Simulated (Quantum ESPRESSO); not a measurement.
## InAs (F-43m): phonons by linear response

Wanted: phonon bands, density of states and zone-centre response of InAs (F-43m).

Method: DFT LDA, scalar-relativistic, plane waves, PseudoDojo norm-conserving pseudopotentials, in Quantum ESPRESSO 7.5.

The database entry behind the starting cell differs from later determinations by our own check (about 0.4 % short), so it need not match the best structure at ambient conditions.

## (1) Starting point

The structure is cubic, space group F-43m (No. 216). Conventional cell: a = 6.036 Å, b = 6.036 Å, c = 6.036 Å, α = 90.00°, β = 90.00°, γ = 90.00°. Nearest to In lie 4 As at 2.61 Å. As has 4 In at 2.61 Å nearest. Farther neighbours are not listed.

Coordinates:

```cif
data_structure
_symmetry_space_group_name_H-M 'F-43m'
_symmetry_Int_Tables_number 216
_cell_length_a 6.0360
_cell_length_b 6.0360
_cell_length_c 6.0360
_cell_angle_alpha 90.000
_cell_angle_beta 90.000
_cell_angle_gamma 90.000
_cell_volume 219.91
loop_
_atom_site_label
_atom_site_type_symbol
_atom_site_symmetry_multiplicity
_atom_site_Wyckoff_symbol
_atom_site_fract_x
_atom_site_fract_y
_atom_site_fract_z
_atom_site_occupancy
In1 In 4 a 0.00000 0.00000 0.00000 1
As1 As 4 d 0.25000 0.25000 0.75000 1
```

## (2) A probe with smearing

A cheap run with smearing and empty bands tells whether the crystal has a gap, which decides between fixed occupations and smearing later on.

probe.in reads:

```
&control
   calculation = 'scf'
   prefix = 'x'
   outdir = './tmp'
   pseudo_dir = './pseudo'
   tprnfor = .true.
   tstress = .true.
   verbosity = 'high'
/
&system
   ibrav = 2
   celldm(1) = 11.40638689
   nat = 2
   ntyp = 2
   ecutwfc = 88.0
   occupations = 'smearing'
   smearing = 'gaussian'
   degauss = 0.01
/
&electrons
   conv_thr = 1.0d-07
   mixing_beta = 0.7
   electron_maxstep = 100
/
ATOMIC_SPECIES
 In    114.8180  In.upf
 As     74.9216  As.upf
ATOMIC_POSITIONS crystal
 In     0.000000000   0.000000000   0.000000000
 As     0.250000000   0.250000000   0.250000000
K_POINTS automatic
 6 6 6 1 1 1
```

Run with:

```bash
> OMP_NUM_THREADS=1 mpirun -n 4 pw.x -nk 4 -in probe.in > probe.out
```

What it wrote:

```text
[banners, grids, parts of the stress and lines that vanish by symmetry left out]
Program PWSCF v.7.5
     bravais-lattice index     =            2
     lattice parameter (alat)  =      11.4064  a.u.
[...]
kinetic-energy cutoff     =      88.0000  Ry
     charge density cutoff     =     352.0000  Ry
     scf convergence threshold =      1.0E-07
[...]
Exchange-correlation= SLA  PW   NOGX NOGC
                           (   1   4   0   0   0   0   0)
[...]
24 Sym. Ops. (no inversion) found
[...]
(     0          1          0      )
                  (     0          0          1      )
[...]
(  0.0000000  1.0000000  0.0000000 )
                  (  0.0000000  0.0000000  1.0000000 )
[...]
(     1          0         -1      )
                  (     0          0         -1      )
[...]
(  0.0000000  1.0000000  0.0000000 )
[...]
(    -1          0          1      )
                  (    -1          0          0      )
[...]
(  0.0000000  0.0000000  1.0000000 )
                  (  0.0000000 -1.0000000  0.0000000 )
[...]
number of k points=    28  Gaussian smearing, width (Ry)=  0.0100
[...]
End of self-consistent calculation
[...]
the Fermi energy is     8.1719 ev
!    total energy              =    -344.47716285 Ry
[...]
convergence has been achieved in   6 iterations
[...]
atom    1 type  1   force =     0.00000000    0.00000000    0.00000000
     atom    2 type  2   force =    -0.00000000   -0.00000000    0.00000000
[...]
Total force =     0.000000     Total SCF correction =     0.000000
[...]
total   stress  (Ry/bohr**3)                   (kbar)     P=       -4.31
[...]
XML data file, charge density, pseudopotentials, collected wavefunctions

   JOB DONE.
```

The job ended after 9.9 s (4 MPI ranks of Intel Xeon Platinum 8375C at 2.90GHz (Ice Lake), shared host).

Numbers from this step:

```yaml
volume_per_atom: 27.49 Å³
pressure: -0.4310 GPa
gap_on_the_k_mesh: 0.8041 eV
```

A gap of 0.80 eV opens on this mesh, so the crystal is taken as an insulator; the start stands at -0.43 GPa.

## (3) Relaxing the cell and atoms

The relaxation runs at a cutoff a fifth above that of the response, since stress converges more slowly with the basis than frequencies do. Forces and stress are brought to rest with tight thresholds.

relax.in reads:

```
&control
   calculation = 'vc-relax'
   prefix = 'x'
   outdir = './tmp'
   pseudo_dir = './pseudo'
   tprnfor = .true.
   tstress = .true.
   forc_conv_thr = 2.0d-05
   etot_conv_thr = 1.0d-07
   nstep = 40
/
&system
   ibrav = 2
   celldm(1) = 11.40638689
   nat = 2
   ntyp = 2
   ecutwfc = 106
   occupations = 'fixed'
   nbnd = 16
/
&electrons
   conv_thr = 1.0d-11
   mixing_beta = 0.7
   electron_maxstep = 100
/
&ions
/
&cell
   press_conv_thr = 0.2
/
ATOMIC_SPECIES
 In    114.8180  In.upf
 As     74.9216  As.upf
ATOMIC_POSITIONS crystal
 In     0.000000000   0.000000000   0.000000000
 As     0.250000000   0.250000000   0.250000000
K_POINTS automatic
 8 8 8 1 1 1
```

Run with:

```bash
> OMP_NUM_THREADS=1 mpirun -n 4 pw.x -nk 4 -in relax.in > relax.out
```

What it wrote:

```text
[banners, grids, parts of the stress and lines that vanish by symmetry left out]
[banner, memory and clock lines left out]
Program PWSCF v.7.5

[...]
kinetic-energy cutoff     =     106.0000  Ry
     charge density cutoff     =     424.0000  Ry
     scf convergence threshold =      1.0E-11
[...]
energy convergence thresh.=      1.0E-07
     force convergence thresh. =      2.0E-05
     press convergence thresh. =      2.0E-01
     Exchange-correlation= SLA  PW   NOGX NOGC
                           (   1   4   0   0   0   0   0)
[...]
24 Sym. Ops. (no inversion) found
[...]
number of k points=    60
[...]
End of self-consistent calculation
[...]
highest occupied, lowest unoccupied level (ev):     7.8012    8.3856
!    total energy              =    -344.47726010 Ry
[...]
convergence has been achieved in  10 iterations
[...]
atom    1 type  1   force =     0.00000000    0.00000000    0.00000000
     atom    2 type  2   force =     0.00000000    0.00000000    0.00000000
     Total force =     0.000000     Total SCF correction =     0.000000
[...]
total   stress  (Ry/bohr**3)                   (kbar)     P=       -3.96
[...]
number of bfgs steps    =   0
[...]
CELL_PARAMETERS (alat= 11.40638689)
[...]
ATOMIC_POSITIONS (crystal)
In               0.0000000000        0.0000000000        0.0000000000
As               0.2500000000        0.2500000000        0.2500000000
[...]
New effective cutoffs (rho, wfc):  424.16  106.14
[...]
End of self-consistent calculation
[...]
highest occupied, lowest unoccupied level (ev):     7.8288    8.4186
!    total energy              =    -344.47727724 Ry
[...]
convergence has been achieved in   5 iterations
[...]
atom    1 type  1   force =     0.00000000    0.00000000   -0.00000000
     atom    2 type  2   force =     0.00000000   -0.00000000    0.00000000
     Total force =     0.000000     Total SCF correction =     0.000000
[...]
total   stress  (Ry/bohr**3)                   (kbar)     P=       -2.77
[...]
number of bfgs steps    =   1
[...]
CELL_PARAMETERS (alat= 11.40638689)
[...]
ATOMIC_POSITIONS (crystal)
In              -0.0000000000       -0.0000000000        0.0000000000
As               0.2500000000        0.2500000000        0.2500000000
[...]
New effective cutoffs (rho, wfc):  425.02  106.35
[...]
End of self-consistent calculation
[...]
highest occupied, lowest unoccupied level (ev):     7.8703    8.4682
!    total energy              =    -344.47729153 Ry
[...]
convergence has been achieved in   7 iterations
[...]
atom    1 type  1   force =     0.00000000    0.00000000    0.00000000
     atom    2 type  2   force =     0.00000000    0.00000000    0.00000000
     Total force =     0.000000     Total SCF correction =     0.000000
[...]
total   stress  (Ry/bohr**3)                   (kbar)     P=       -0.97
[...]
number of bfgs steps    =   2
[...]
CELL_PARAMETERS (alat= 11.40638689)
[...]
ATOMIC_POSITIONS (crystal)
[...]
New effective cutoffs (rho, wfc):  425.49  106.47
[...]
End of self-consistent calculation
[...]
highest occupied, lowest unoccupied level (ev):     7.8927    8.4950
!    total energy              =    -344.47729350 Ry
[...]
convergence has been achieved in   7 iterations
[...]
atom    1 type  1   force =    -0.00000000   -0.00000000    0.00000000
     atom    2 type  2   force =     0.00000000    0.00000000    0.00000000
     Total force =     0.000000     Total SCF correction =     0.000000
[...]
total   stress  (Ry/bohr**3)                   (kbar)     P=        0.01
[...]
number of bfgs steps    =   3
[...]
small trust_radius: resetting bfgs history
[...]
CELL_PARAMETERS (alat= 11.40638689)
[...]
ATOMIC_POSITIONS (crystal)
[...]
New effective cutoffs (rho, wfc):  425.48  106.47
[...]
End of self-consistent calculation
[...]
highest occupied, lowest unoccupied level (ev):     7.8927    8.4949
!    total energy              =    -344.47729350 Ry
[...]
convergence has been achieved in   3 iterations
[...]
atom    1 type  1   force =     0.00000000    0.00000000    0.00000000
     atom    2 type  2   force =    -0.00000000    0.00000000    0.00000000
     Total force =     0.000000     Total SCF correction =     0.000000
[...]
total   stress  (Ry/bohr**3)                   (kbar)     P=        0.01
[...]
bfgs converged in   5 scf cycles and   4 bfgs steps
[...]
End of BFGS Geometry Optimization
     Final enthalpy           =    -344.4772934957 Ry
     File ./tmp/x.bfgs deleted, as requested
[...]
CELL_PARAMETERS (alat= 11.40638689)
[...]
ATOMIC_POSITIONS (crystal)
In              -0.0000000000        0.0000000000       -0.0000000000
As               0.2500000000        0.2500000000        0.2500000000
[...]
Final scf calculation at the relaxed structure.
[...]
kinetic-energy cutoff     =     106.0000  Ry
     charge density cutoff     =     424.0000  Ry
     scf convergence threshold =      1.0E-13
[...]
press convergence thresh. =      2.0E-01
     Exchange-correlation= SLA  PW   NOGX NOGC
                           (   1   4   0   0   0   0   0)
[...]
24 Sym. Ops. (no inversion) found
[...]
number of k points=    60
[...]
c_bands:  1 eigenvalues not converged
     c_bands:  1 eigenvalues not converged
     c_bands:  1 eigenvalues not converged
[...]
End of self-consistent calculation
[...]
highest occupied, lowest unoccupied level (ev):     7.8927    8.4949
!    total energy              =    -344.47729223 Ry
[...]
convergence has been achieved in  12 iterations
[...]
atom    1 type  1   force =     0.00000000    0.00000000    0.00000000
     atom    2 type  2   force =    -0.00000000   -0.00000000   -0.00000000
     Total force =     0.000000     Total SCF correction =     0.000000
[...]
total   stress  (Ry/bohr**3)                   (kbar)     P=        0.01
[...]
XML data file, charge density, pseudopotentials, collected wavefunctions
```

Run time: 2.3 min. Hardware: 4 MPI ranks.

Relaxation path:

```tsv
step	energy less that of the first step (eV)	largest force (eV/Å)	pressure (GPa)	volume (Å³)
1	0.0000	0.0000	-0.40	54.98
2	-0.0002	0.0000	-0.28	54.87
3	-0.0004	0.0000	-0.10	54.70
4	-0.0005	0.0000	0.00	54.61
5	-0.0005	0.0000	0.00	54.61
6	-0.0004	0.0000	0.00	54.61
```

```tsv
conventional cell, symmetrised	before	after	change
a (Å)	6.036	6.023	-0.2 %
b (Å)	6.036	6.023	-0.2 %
c (Å)	6.036	6.023	-0.2 %
volume (Å³/atom)	27.49	27.31	-0.7 %
```

Final coordinates:

```
In As
1.0
    -3.01129    0.00000    3.01129
     0.00000    3.01129    3.01129
    -3.01129    3.01129    0.00000
In As
1 1
Direct
  0.00000 0.00000 0.00000
  0.25000 0.25000 0.25000
```

The last row of the table of steps is pw.x's closing run on a basis chosen anew for the final cell, so its energy can jump.

This step gave:

| Quantity | Value |
| --- | --- |
| volume per atom | 27.31 Å³ |
| pressure | 0.001 GPa |
| gap on the k-mesh | 0.6022 eV |

The volume changes by -0.7 % from the cell with which this run began.

## (4) Ground state

Perturbation theory inherits every error of the wavefunctions, so the threshold is set near the limit of the arithmetic. With a gap, occupations are fixed, which also allows the response to an electric field.

scf.in reads:

```
&control
   calculation = 'scf'
   prefix = 'x'
   outdir = './tmp'
   pseudo_dir = './pseudo'
   tprnfor = .true.
   tstress = .true.
/
&system
   ibrav = 2
   celldm(1) = 11.38100953
   nat = 2
   ntyp = 2
   ecutwfc = 88.0
   occupations = 'fixed'
   nbnd = 16
/
&electrons
   conv_thr = 1.0d-12
   mixing_beta = 0.7
   electron_maxstep = 100
/
ATOMIC_SPECIES
 In    114.8180  In.upf
 As     74.9216  As.upf
ATOMIC_POSITIONS crystal
 In     0.000000000   0.000000000   0.000000000
 As     0.250000000   0.250000000   0.250000000
K_POINTS automatic
 8 8 8 1 1 1
```

Run with:

```bash
> OMP_NUM_THREADS=1 mpirun -n 4 pw.x -nk 4 -in scf.in > scf.out
```

What it wrote:

```text
[banners, grids, parts of the stress and lines that vanish by symmetry left out]
[banner, memory and clock lines left out]
Program PWSCF v.7.5

[...]
kinetic-energy cutoff     =      88.0000  Ry
     charge density cutoff     =     352.0000  Ry
     scf convergence threshold =      1.0E-12
[...]
Exchange-correlation= SLA  PW   NOGX NOGC
                           (   1   4   0   0   0   0   0)
[...]
24 Sym. Ops. (no inversion) found
[...]
number of k points=    60
[...]
End of self-consistent calculation
[...]
highest occupied, lowest unoccupied level (ev):     7.8927    8.4949
!    total energy              =    -344.47721651 Ry
[...]
convergence has been achieved in  12 iterations
[...]
atom    1 type  1   force =    -0.00000000    0.00000000   -0.00000000
     atom    2 type  2   force =     0.00000000    0.00000000    0.00000000
     Total force =     0.000000     Total SCF correction =     0.000000
[...]
total   stress  (Ry/bohr**3)                   (kbar)     P=       -0.00
[...]
XML data file, charge density, pseudopotentials, collected wavefunctions
```

Elapsed: 27 s, on 4 MPI ranks; 1.8 min of CPU time.

This step gave:

| Item | Value |
| --- | --- |
| pressure | 0 GPa |

The cell stands at 0 GPa, close enough for phonons.

(Part 1 of 5 ends here.)

[Host names and launcher messages were left out of these logs when they were recorded.]

[Logs are printed without paths, hosts, clocks, repeated set-up lines and the standing remarks that a program may print on its own settings, such as how far it seeks lower states.]

[Hosts, paths, dates, database ids (printed as entryN), source tags and the programs' standing remarks are cut or masked in the printed files.]
